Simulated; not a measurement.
# Gd2SO2 (Ce2O2S type): response to moved atoms and strain

Aim: move atoms of Gd2SO2 (Ce2O2S type) or strain its cell, and read the forces, the stress and the rise in energy.

Computed with an electronic-structure code (DFT PBE with spin–orbit coupling, plane waves, PAW, unless a step's input says otherwise).

1 further run of the same task is left out (it didn't finish).

## Step 1: The starting structure

The structure is trigonal, space group P-3m1 (No. 164). The conventional cell has a = 3.867 Å, b = 3.867 Å, c = 6.690 Å, α = 90.00°, β = 90.00°, γ = 120.00°. Gd (site symmetry 3m) is surrounded by 4 O at 2.31 to 2.33 Å and 3 S at 2.92 Å. O (site symmetry 3m) has 4 Gd at 2.31 to 2.33 Å as nearest neighbours. S (site symmetry -3m) is surrounded by 6 Gd at 2.92 Å.

As a file:

```
Gd O S
1.0
     3.86696    0.00000    0.00000
    -1.93348    3.34888    0.00000
     0.00000    0.00000    6.69045
Gd O S
2 2 1
Direct
  0.33333 0.66667 0.28127
  0.66667 0.33333 0.71873
  0.33333 0.66667 0.62929
  0.66667 0.33333 0.37071
  0.00000 0.00000 0.00000
```

An earlier run at PBE with spin–orbit coupling left this cell at 17.328 Å³/atom and -0.02 GPa (8×8×4 mesh).

The changes: atom 5 (S) moved 0.08 Å along x; strain e3 = +0.01, atoms carried along.

## Step 2: Atom 5 (S) moved 0.08 Å along x

input.yaml

```yaml
crystal:
  lattice:
    - [3.8669580689, 0.0, 0.0]
    - [-1.9334790345, 3.348883923, 0.0]
    - [0.0, 0.0, 6.6904493871]
  atoms:
    - { symbol: Gd, position: [0.3333333333, 0.6666666667, 0.2812667689], spin: 7.26, spin_axis: [0.0, 0.0, 1.0] }
    - { symbol: Gd, position: [0.6666666667, 0.3333333333, 0.7187332311], spin: 7.26, spin_axis: [0.0, 0.0, 1.0] }
    - { symbol: O, position: [0.3333333333, 0.6666666667, 0.6292934404] }
    - { symbol: O, position: [0.6666666667, 0.3333333333, 0.3707065596] }
    - { symbol: S, position: [0.0206880961, 0.0, 0.0] }
basis:
  ecutwfc: 420
  ecutrho_ratio: 4
kpoints:
  mp_grid: { grid: [8, 8, 4] }
hamiltonian:
  xc: pbe
scf:
  occupations: { method: gaussian, width: 0.05 }
  lower_state_search: "off"
output:
  forces: true
  stress: true
  eigenvalues: true
  populations: true
  hubbard: { sites: [{ species: Gd, l: f }] }
  write_density: true
  write_potential: true
  elf: true
  volumetric_format: npy
magnetization:
  noncollinear: true
  spin_orbit: true
checkpoint:
  read: start.run
  write: ck
  compress: false
  write_wavefunctions: false
  write_every: 100000
```

start.run holds the converged state of the cell before the atoms were moved.

The run is started by

```
> dft run input.yaml --threads 4 --pin off --max-ram 8192MiB --backend cpu --events-out ev --progress --plain --runs-dir out
```

The log of the run:

```text
Warning: output.stress: scf.convergence.dr2_threshold = 1e-7 eV (the SCF's general default) is looser than the 5e-10 eV advised for a printed stress (1e-10 eV for each atom of the cell: 5). What an SCF threshold leaves in a stress goes as its square root, and in the free energy as the threshold itself, and one threshold admits the most on a small cell: of the crystals measured, under no hybrid functional and no lock of the moments, on runs that ended without the residual-converged pass, on stresses that held no estimate of that error, the worst erred by over 100 MPa in a component at 1e-7 eV an atom and by under 5 at 1e-10. Set scf.convergence.dr2_threshold to 5e-10 eV or tighter. The threshold is an SCF's pass mark: one that does not reach it within its budget of iterations ends unconverged, or closes short of it on a stop that the run arms, and scf.convergence.dr2_threshold's page says what that costs each kind of run
Warning: checkpoint.read: the run can stay near the saved state's solution: 1 site(s) moved relative to the saved geometry (max |Δs| = 2.069e-2 fractional); the SCF starts from the saved state under `checkpoint.density_extrapolation: transplant`, in force with no word given. A run without `checkpoint.read` takes nothing of the state. A lower free energy from it at the same positions (and U, V and field ramp, if any), with starting moments typed, shows a solution that this start missed, and an equal or higher one rules none out (checkpoint.read, Limitations, in the input reference)
Warning: RAYON_NUM_THREADS=4 ignored (pool sized by the plan → 4); use --threads N
Gd: projections on atomic orbitals take those of the free atom [Kr 4d10] 4f7 5s2 5p6 5d1 6s2, of charge +0.00 (hamiltonian.pseudopotentials.projection_atoms); the dataset's partial waves leave at most 3.2e-4 of an orbital's norm unspanned inside its sphere
band count auto-derived: 78 (N_el = 54.0; filled up to band 54; 66 by the electrons, moments and atoms)
Engine: dft, x86_64-unknown-linux-gnu
Pseudopotentials: kind: paw_fr
Pseudopotential: Gd, paw_fr, valence charge 18, recommended cutoff 420 eV (normal), Gd.paw#standard-fr
Pseudopotential: O, paw_fr, valence charge 6, recommended cutoff 420 eV (normal), O.paw#standard-fr
Pseudopotential: S, paw_fr, valence charge 6, recommended cutoff 420 eV (normal), S.paw#standard-fr
Functional definition: PBE
  parameter kappa = 0.804
  parameter beta = 0.06672455060314922
  exchange = pbe_x(kappa = kappa, mu = beta*pi^2/3)
  correlation = pbe_c(beta = beta)
Crystal: 5 atoms, lattice volume = 86.641 Å³
Basis set: ecut = 420 eV, 1715 PW (Γ), exchange–correlation on 54×54×90 points (8 copies of the dense FFT grid, shifted against one another)
Bands: 78, of which v1, the nominal top of the filled ones, is band 54 counted from 1 (53 counted from 0)
Symmetry: 1 space group operations + 1 with time reversal
Magnetic group: BNS 5.15 (UNI 22), of the structure as read, at distance tolerance 4.4e-5 Å
k-points: 144 of 256 (time reversal used)
Projection manifold: j_resolved (fully-relativistic pseudo-atomic orbitals)
Non-local potential: Gd, projectors of the file, l = 0: 3, l = 1: 4, l = 2: 4, l = 3: 6
Non-local potential: O, projectors of the file, l = 0: 2, l = 1: 4, l = 2: 2
Non-local potential: S, projectors of the file, l = 0: 2, l = 1: 4, l = 2: 4
PAW form: soft (Blöchl's): semilocal exchange-correlation on the pseudo side does not see the compensation charge
PAW one-centre angular grid: Gd, 590 points (default); XC on 64 Gauss nodes
PAW one-centre angular grid: O, 110 points (default); XC on 64 Gauss nodes
PAW one-centre angular grid: S, 110 points (default); XC on 64 Gauss nodes
Initial density: read from a saved state, or passed on in memory by an earlier SCF of this step, an earlier step, the calling program or the single point that the run made first, carried with its atoms to this geometry
Starting moments: Σ|m| = 14.52 μB on 2 of 5 sites; this step starts from the density that it was given
Initial wavefunctions: pseudopotential atomic-orbital guess
Functional: x = pbe(κ = 0.804, μ = 0.2195149727645171), c = pbe(β = 0.06672455060314922)
iter 1 solved again at ethr=1.80e-5 eV; its pass at ethr=3.10e-3 eV (dr2=9.70e-3 eV) is discarded
SCF iter   1: F=—  HF=-20732.376724 eV  |F-HF|=—  |Δ(HF+E_count)|=         —  Δρ=2.51e-3  dr2=9.69e-3  dr2_m=9.99e-6  ethr=1.80e-5  |M|=1.39e1 ∫|m|=1.39e1 μB  |m|>n=0.0e0 m-floor=0.0e0 τ_xc=9.3e-4 mc-row=0.0e0  β_m=0.30  ⟨swp⟩=2.5  Hψ=71839  notcnv=0
preconditioner: auto → Resta (q_TF=auto, 2.522 Å⁻¹)  ε∞=6.7  [insulator: Δε(μ)=1.928 eV  Ē_g=11.765 eV  σ=0.050 eV  W_gap=1.00  n_scr=22 (ndim 8)  ℏωp=28.2 eV  f_vac=0.025  D(μ)=0.00/eV (n_scr^D=0)  ε∞_Penn≈6.7]
spin=Noncollinear: Resta preconditioning applied to the charge; magnetization (m_x, m_y, m_z) channels mix plain (no charge-response kernel on spin).
SCF iter   2: F=—  HF=-20732.375563 eV  |F-HF|=—  |Δ(HF+E_count)|=   1.16e-3  Δρ=1.95e-3  dr2=5.58e-3  dr2_m=6.10e-6  ethr=1.79e-5  |M|=1.39e1 ∫|m|=1.39e1 μB  |m|>n=0.0e0 m-floor=0.0e0 τ_xc=9.3e-4 mc-row=0.0e0  β_m=0.65  ⟨swp⟩=1.0  Hψ=11232  notcnv=0
SCF iter   3: F=—  HF=-20732.374249 eV  |F-HF|=—  |Δ(HF+E_count)|=   1.31e-3  Δρ=3.32e-4  dr2=8.08e-5  dr2_m=2.65e-7  ethr=1.03e-5  |M|=1.39e1 ∫|m|=1.39e1 μB  |m|>n=0.0e0 m-floor=0.0e0 τ_xc=9.3e-4 mc-row=0.0e0  β_m=0.82  ⟨swp⟩=2.0  Hψ=16125  notcnv=0
SCF iter   4: F=—  HF=-20732.374283 eV  |F-HF|=—  |Δ(HF+E_count)|=   3.43e-5  Δρ=1.95e-4  dr2=2.82e-5  dr2_m=4.69e-8  ethr=1.50e-7  |M|=1.39e1 ∫|m|=1.39e1 μB  |m|>n=0.0e0 m-floor=0.0e0 τ_xc=9.3e-4 mc-row=0.0e0  β_m=0.66  ⟨swp⟩=2.0  Hψ=18875  notcnv=0
SCF iter   5: F=—  HF=-20732.374277 eV  |F-HF|=—  |Δ(HF+E_count)|=   5.78e-6  Δρ=5.35e-5  dr2=1.85e-6  dr2_m=7.93e-9  ethr=5.21e-8  |M|=1.39e1 ∫|m|=1.39e1 μB  |m|>n=0.0e0 m-floor=0.0e0 τ_xc=9.3e-4 mc-row=0.0e0  β_m=0.70  ⟨swp⟩=2.0  Hψ=16687  notcnv=0
SCF iter   6: F=—  HF=-20732.374278 eV  |F-HF|=—  |Δ(HF+E_count)|=   1.00e-6  Δρ=1.69e-5  dr2=1.74e-7  dr2_m=3.07e-9  ethr=3.43e-9  |M|=1.39e1 ∫|m|=1.39e1 μB  |m|>n=0.0e0 m-floor=0.0e0 τ_xc=9.3e-4 mc-row=0.0e0  β_m=0.84  ⟨swp⟩=2.0  Hψ=16380  notcnv=0
SCF iter   7: F=-20732.374279 eV  HF=-20732.374279 eV  |F-HF|=4.39e-8  |Δ(HF+E_count)|=   2.19e-7  Δρ=8.57e-6  dr2=5.31e-8  dr2_m=2.16e-9  ethr=1.85e-10  |M|=1.39e1 ∫|m|=1.39e1 μB  |m|>n=0.0e0 m-floor=0.0e0 τ_xc=9.3e-4 mc-row=0.0e0  ⟨swp⟩=12.3  Hψ=83869  notcnv=0
SCF 1 converged in 7 iterations: F = -20732.374279 eV  dr2 = 5.31e-8
SCF converged after 7 iterations
Magnetization: |M| = 13.8972 μB,  M = (-0.0000, +0.0000, +13.8972) μB
Absolute magnetization: 13.9053 μB (∫|m|, with the PAW one-centre terms)
  site 0: m = (-0.0002, +0.0000, +6.7451) μB, |m| = 6.7451 μB  (R = 0.95 Å)
  site 1: m = (+0.0002, +0.0000, +6.7451) μB, |m| = 6.7451 μB  (R = 0.95 Å)
  site 2: m = (-0.0000, +0.0000, +0.0055) μB, |m| = 0.0055 μB  (R = 0.95 Å)
  site 3: m = (+0.0000, +0.0000, +0.0055) μB, |m| = 0.0055 μB  (R = 0.95 Å)
  site 4: m = (+0.0000, -0.0000, +0.0050) μB, |m| = 0.0050 μB  (R = 1.18 Å)
Free energy (F): -20732.374279 eV
Harris-Foulkes:  -20732.374279 eV  (|F-HF|=4.39e-8)
Internal energy: -20732.374279 eV  (E = F + TS)
E sigma→0 (E₀):  -20732.374279 eV
Fermi energy:    11.848304 eV
--- Per-component energies (eV) ---
  E_band       = 13.497876
  E_kinetic    = 1267.598688
  E_local      = -5108.798468  (includes V_loc(G=0)·N_el)
  E_nonlocal   = 699.817543
  E_hartree    = 2112.813052
  E_xc         = -715.537328
  E_vxc        = -787.418070  (∫ρ·V_xc dr)
  E_paw        = -13833.823324  (= ΣΔE_a)
  E_vpaw       = -283.318887  (= ΣTr[D̂ρ^β])
  E_aug_tail   = 0.004865  (compensation charges beyond the density's cutoff)
  E_ewald      = -5154.449307
  E_smearing   = -0.000000  (= −TS)
  E_closure    = 0.000000  (closes the sum)
  Σ components = -20732.374279   (vs F -20732.374279, Δ=0.00e0)
--- Forces (eV/Å), atoms counted from 1 ---
  atom   1  Gd     0.09535961    -0.01135589     0.01764912
  atom   2  Gd     0.09535961     0.01135589    -0.01764912
  atom   3  O      0.06602988    -0.00111621     0.00065653
  atom   4  O      0.06602988     0.00111621    -0.00065653
  atom   5  S     -0.32279069    -0.00000000     0.00000000
  max |Σ_I F_I| component: 1.17e-5 eV/Å
--- Stress (GPa, compression-positive) ---
        0.045758       0.000000       0.000000
        0.000000       0.010840      -0.054879
        0.000000      -0.054872       0.137759
  P = ⅓ Tr σ = 0.0648 GPa (0.648 kbar)
--- Band table (eV; the first three rows and the last of 144) ---
  k-point 0: bands = ["-32.4029", "-32.3671", "-29.3965", "-29.3465", "-12.4066", "-12.2786", "-11.9284", "-11.5525", "-8.5371", "-8.4484", "-8.2332", "-8.1085", "-7.4459", "-6.8533", "-6.4546", "-6.3383", "-5.8345", "-5.7844", "-5.5628", "-5.1093", "-0.2425", "-0.1048", "7.2128", "7.2328", "7.2836", "7.3153", "7.4425", "7.4827", "7.5499", "7.6045", "7.7022", "7.7862", "7.7886", "7.8891", "7.8937", "7.9379", "7.9767", "8.0581", "8.1277", "8.1617", "8.1975", "8.2844", "8.4153", "8.4858", "8.5086", "8.5183", "8.5762", "8.7472", "10.2232", "10.3991", "10.4922", "10.5825", "10.7255", "10.7735", "12.8106", "13.1347", "13.2221", "13.2460", "13.3235", "13.3900", "13.4223", "13.4428", "13.5184", "13.5405", "13.5861", "13.6062", "13.8105", "13.8328", "14.0300", "14.8546", "14.9040", "14.9590", "15.4004", "15.6343", "15.6417", "15.7974", "16.5109", "16.6036"]
  k-point 1: bands = ["-32.4017", "-32.3683", "-29.3948", "-29.3483", "-12.4008", "-12.2841", "-11.9098", "-11.5728", "-8.5351", "-8.4504", "-8.2068", "-8.0965", "-7.4829", "-6.9382", "-6.4521", "-6.3408", "-5.8345", "-5.7827", "-5.5123", "-5.0207", "-0.2951", "-0.1681", "7.1683", "7.1871", "7.2039", "7.4547", "7.4626", "7.4950", "7.5123", "7.5289", "7.5315", "7.7778", "7.9475", "7.9587", "7.9684", "7.9870", "8.0444", "8.1368", "8.1518", "8.1639", "8.2677", "8.2740", "8.3853", "8.4037", "8.5247", "8.5404", "8.6135", "8.9824", "9.8438", "10.1795", "10.4590", "10.5266", "10.7623", "10.8276", "12.8885", "13.1294", "13.1638", "13.2670", "13.3537", "13.3633", "13.4002", "13.4803", "13.5088", "13.5173", "13.5926", "13.6222", "13.8139", "13.8280", "14.2530", "15.0145", "15.1005", "15.1573", "15.6016", "15.8176", "15.8486", "16.0214", "16.1787", "16.2393"]
  k-point 2: bands = ["-32.4004", "-32.3696", "-29.3929", "-29.3502", "-12.3944", "-12.2902", "-11.8886", "-11.5956", "-8.5330", "-8.4525", "-8.1779", "-8.0834", "-7.5199", "-7.0201", "-6.4495", "-6.3434", "-5.8342", "-5.7811", "-5.4630", "-4.9365", "-0.3477", "-0.2316", "7.1405", "7.1476", "7.1695", "7.4172", "7.4366", "7.4581", "7.4707", "7.5476", "7.6868", "7.7394", "7.9551", "8.0116", "8.0259", "8.0304", "8.0334", "8.0567", "8.1513", "8.1797", "8.2594", "8.3414", "8.3926", "8.5064", "8.5544", "8.6545", "9.0059", "9.0858", "9.4872", "9.5383", "10.4762", "10.5621", "10.8056", "10.8860", "12.9906", "13.0786", "13.1315", "13.3069", "13.3242", "13.3788", "13.3906", "13.4772", "13.5037", "13.5122", "13.5826", "13.6556", "13.8179", "13.8242", "14.5112", "15.2227", "15.4186", "15.4286", "15.6413", "15.7912", "15.8061", "16.0778", "16.1411", "16.2005"]
  k-point 143: bands = ["-32.3678", "-32.3567", "-29.3473", "-29.3318", "-12.6151", "-12.5038", "-11.8659", "-11.7535", "-9.3116", "-8.9191", "-8.5113", "-8.3731", "-7.6762", "-7.3899", "-6.9109", "-6.7982", "-5.0712", "-4.8713", "-4.5624", "-4.1187", "0.0123", "0.1003", "6.7000", "6.9818", "7.3856", "7.5112", "7.5355", "7.7179", "7.8110", "7.8537", "7.9022", "7.9309", "7.9772", "8.0137", "8.0617", "8.1138", "8.1797", "8.2108", "8.2388", "8.2923", "8.3648", "8.4330", "8.4671", "8.5031", "8.6863", "8.9950", "9.1522", "9.2865", "9.3679", "9.4761", "9.5041", "9.6524", "9.7343", "9.8695", "13.0065", "13.0862", "13.1455", "13.2492", "13.2705", "13.3572", "13.4138", "13.5089", "13.5194", "13.5643", "13.6046", "13.6149", "13.6984", "13.8408", "14.2775", "14.9825", "15.5266", "16.1070", "16.2371", "16.3579", "16.5836", "16.8434", "16.9686", "17.0895"]
--- Löwdin populations: 5 sites ---
  site symbol       q [e]
     0     Gd     17.1355
     1     Gd     17.1355
     2      O      6.5999
     3      O      6.5999
     4      S      6.4284
  spilling = 0.001867 (of n_electrons = 54.000000)
--- Occupation matrices: 2 shells (Löwdin-built; ε = 2.00e-2, provisional) ---
  Gd0 f_4F: site group C1 (1)
  Gd0 f_4F spinor Tr n = 7.1227  λ = 0.013 0.014 0.015 0.015 0.018 0.020 0.035 0.997 0.999 0.999 0.999 0.999 0.999 1.000  [7× z3 0.14 A1/2(1.00) | 7× x(x2-3y2) 0.14 A1/2(1.00)]
  Gd1 f_4F: site group C1 (1)
  Gd1 f_4F spinor Tr n = 7.1227  λ = 0.013 0.014 0.015 0.015 0.018 0.020 0.035 0.997 0.999 0.999 0.999 0.999 0.999 1.000  [7× z3 0.14 A1/2(1.00) | 7× x(x2-3y2) 0.14 A1/2(1.00)]
  Tr n, λ and their labels are of the run-group-symmetrised matrices; stabiliser: 2 of 4 elements of G0×{1,Θ} (closed), max defect 9.2e-16 at τ = 4.2e-3
```

It took 92 s on 4 threads of Intel Xeon Platinum 8259CL at 2.50GHz (Skylake/Cascade Lake), shared host; peak memory 2 GiB.

Read off: volume 17.328 Å³/atom, pressure 0.06 GPa, mesh gap 1.92 eV, moments in the atoms' spheres Gd 6.75 μB.

Forces on the atoms, as numbers:

```csv
atom,x (eV/Å),y (eV/Å),z (eV/Å)
Gd1,0.095,-0.011,0.018
Gd2,0.095,0.011,-0.018
O3,0.066,-0.001,0.001
O4,0.066,0.001,-0.001
S5,-0.323,0.000,0.000
```

Axes a, b and c in the maps are those of this run's conventional cell (a, b, c = 6.698, 3.867, 6.690 Å).

Density in a lattice plane of the grid's cell (edges 6.70 and 6.69 Å, at 0.479 of the third edge), which holds Gd and O and S.

Ten even steps from ' ' (0.02 e/Å³) to '@' (12.28 e/Å³):
```
                                                
                                                
        ..                                      
    ..--==--..                                  
  ..--##@@##--..                                
  ..==%%@@%%==..                      ..::..    
    ::==++==::                      ..==++==..  
      ......                        ..--++--..  
                                      ..::..    
                                                
      ..::..                                    
    ..--++--..                        ......    
    ..==++==..                      ::==++==::  
      ..::..                      ..==%%@@%%==..
                                  ..--##@@##--..
                                    ..--==--..  
                                        ..      
                                                
                                                
                                                
```
Columns run along the first of these edges and rows up along the second, over one cell in 24 and 20 even steps from the bottom left corner. Atoms in the plane (fractional): Gd at (0.17, 0.72), Gd at (0.83, 0.28), O at (0.17, 0.37), O at (0.83, 0.63), S at (0.50, 0.00).

ELF in the same plane.

Values, 12 rows by 12 columns:
```
0.05 0.05 0.10 0.08 0.62 0.86 0.71 0.85 0.71 0.14 0.03 0.05
0.05 0.57 0.77 0.57 0.15 0.67 0.80 0.70 0.22 0.08 0.15 0.07
0.17 0.82 0.48 0.83 0.30 0.11 0.32 0.14 0.12 0.57 0.75 0.53
0.15 0.81 0.69 0.82 0.26 0.03 0.04 0.05 0.43 0.81 0.60 0.81
0.14 0.30 0.55 0.32 0.04 0.02 0.02 0.06 0.49 0.81 0.66 0.81
0.07 0.37 0.57 0.41 0.13 0.03 0.02 0.03 0.13 0.41 0.57 0.37
0.14 0.81 0.66 0.81 0.49 0.06 0.02 0.02 0.04 0.32 0.55 0.30
0.15 0.81 0.60 0.81 0.43 0.05 0.04 0.03 0.26 0.82 0.69 0.81
0.17 0.53 0.75 0.57 0.12 0.14 0.32 0.11 0.30 0.83 0.48 0.82
0.05 0.07 0.15 0.08 0.22 0.70 0.80 0.67 0.15 0.57 0.77 0.57
0.05 0.05 0.03 0.14 0.71 0.85 0.71 0.86 0.62 0.08 0.10 0.05
0.09 0.06 0.03 0.22 0.81 0.71 0.01 0.72 0.81 0.22 0.03 0.06
```
Columns run along the first of these edges and rows up along the second, over one cell in 12 and 12 even steps from the bottom left corner. Atoms in the plane (fractional): Gd at (0.17, 0.72), Gd at (0.83, 0.28), O at (0.17, 0.37), O at (0.83, 0.63), S at (0.50, 0.00).

Both are smooth fields of the valence electrons: close to the nuclei they are not physical.

Maxima of ELF outside the ion cores: 0.87 in the shell around S, 0.9 Å from S; 0.83 in the shell around O, 0.6 Å from O.

The z part of the spin density in a lattice plane of the grid's cell (edges 6.70 and 6.69 Å, at 0.479 of the third edge), which holds Gd and O and S.

Ten even steps from '0' (0.00 e/Å³) to '9' (12.15 e/Å³):
```
000000000000000000000000
000000000000000000000000
000000000000000000000000
000121000000000000000000
001586100000000000000000
002697200000000000000000
000232000000000000000000
000000000000000000000000
000000000000000000000000
000000000000000000000000
000000000000000000000000
000000000000000000000000
000000000000000000023200
000000000000000000279620
000000000000000000168510
000000000000000000012100
000000000000000000000000
000000000000000000000000
000000000000000000000000
000000000000000000000000
```
Columns run along the first of these edges and rows up along the second, over one cell in 24 and 20 even steps from the bottom left corner. Atoms in the plane (fractional): Gd at (0.17, 0.72), Gd at (0.83, 0.28), O at (0.17, 0.37), O at (0.83, 0.63), S at (0.50, 0.00).

(Continued in part 2 of 2.)
